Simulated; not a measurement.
Computed with DFT PBE, scalar-relativistic, plane waves, PAW. Several structures of V3Se4F from a search were relaxed, and the powder pattern of one of them was computed from 10° to 70° in 2θ (λ = 1.5406 Å).

Cu Kα1 powder pattern (kinematic, no thermal factors).
2θ (°) (relative intensity): 13.88 (4), 20.89 (3), 27.98 (6), 28.90 (12), 40.66 (100), 41.32 (50), 46.14 (3), 46.74 (2), 50.64 (5), 52.22 (1), 57.82 (7), 58.83 (2), 59.87 (16), 65.92 (1), 67.35 (2), 67.82 (3)

Problem. Which structure gives it?
1.

```cif
data_structure
_symmetry_space_group_name_H-M 'P-3m1'
_symmetry_Int_Tables_number 164
_cell_length_a 4.0218
_cell_length_b 4.0218
_cell_length_c 10.6693
_cell_angle_alpha 90.000
_cell_angle_beta 90.000
_cell_angle_gamma 120.000
_cell_volume 149.45
loop_
_atom_site_label
_atom_site_type_symbol
_atom_site_symmetry_multiplicity
_atom_site_Wyckoff_symbol
_atom_site_fract_x
_atom_site_fract_y
_atom_site_fract_z
_atom_site_occupancy
V1 V 1 b 0.00000 0.00000 0.50000 1
V2 V 2 c 0.00000 0.00000 0.20741 1
Se1 Se 2 d 0.33333 0.66667 0.85776 1
Se2 Se 2 d 0.33333 0.66667 0.37629 1
F1 F 1 a 0.00000 0.00000 0.00000 1
```

2.

```cif
data_structure
_symmetry_space_group_name_H-M 'P-43m'
_symmetry_Int_Tables_number 215
_cell_length_a 5.4387
_cell_length_b 5.4387
_cell_length_c 5.4387
_cell_angle_alpha 90.000
_cell_angle_beta 90.000
_cell_angle_gamma 90.000
_cell_volume 160.87
loop_
_atom_site_label
_atom_site_type_symbol
_atom_site_symmetry_multiplicity
_atom_site_Wyckoff_symbol
_atom_site_fract_x
_atom_site_fract_y
_atom_site_fract_z
_atom_site_occupancy
V1 V 3 d 0.50000 0.00000 0.00000 1
Se1 Se 4 e 0.28808 0.28808 0.28808 1
F1 F 1 a 0.00000 0.00000 0.00000 1
```

3.

```cif
data_structure
_symmetry_space_group_name_H-M 'P4/mmm'
_symmetry_Int_Tables_number 123
_cell_length_a 3.0873
_cell_length_b 3.0873
_cell_length_c 12.7473
_cell_angle_alpha 90.000
_cell_angle_beta 90.000
_cell_angle_gamma 90.000
_cell_volume 121.50
loop_
_atom_site_label
_atom_site_type_symbol
_atom_site_symmetry_multiplicity
_atom_site_Wyckoff_symbol
_atom_site_fract_x
_atom_site_fract_y
_atom_site_fract_z
_atom_site_occupancy
V1 V 2 h 0.50000 0.50000 0.24777 1
V2 V 1 d 0.50000 0.50000 0.50000 1
Se1 Se 2 g 0.00000 0.00000 0.86031 1
Se2 Se 2 g 0.00000 0.00000 0.38010 1
F1 F 1 c 0.50000 0.50000 0.00000 1
```

Solution. 3. Its strongest line, at 2θ = 40.66°, has d = λ/(2 sin θ) = 2.217 Å and is the (1 0 4) reflection of the conventional P4/mmm cell with a = 3.087 Å, c = 12.747 Å. The others have their strongest lines at 28.4° (P-43m); 30.6° (P-3m1). In energy it lies 210 meV/atom above the lowest of those shown.

These are computed cells and needn't be stable.

Run times: 3 of the runs behind this (PBE cell relaxation; inputs of 8 atoms) needed 6.7 to 14 min of wall time each, on one thread of Arm Neoverse V1. Launch command: `dft run input.yaml --threads 1 --pin off --max-ram 2560MiB --backend cpu --events-out ev --progress --plain --runs-dir out`. The hosts were shared with other jobs. The program was a development build.
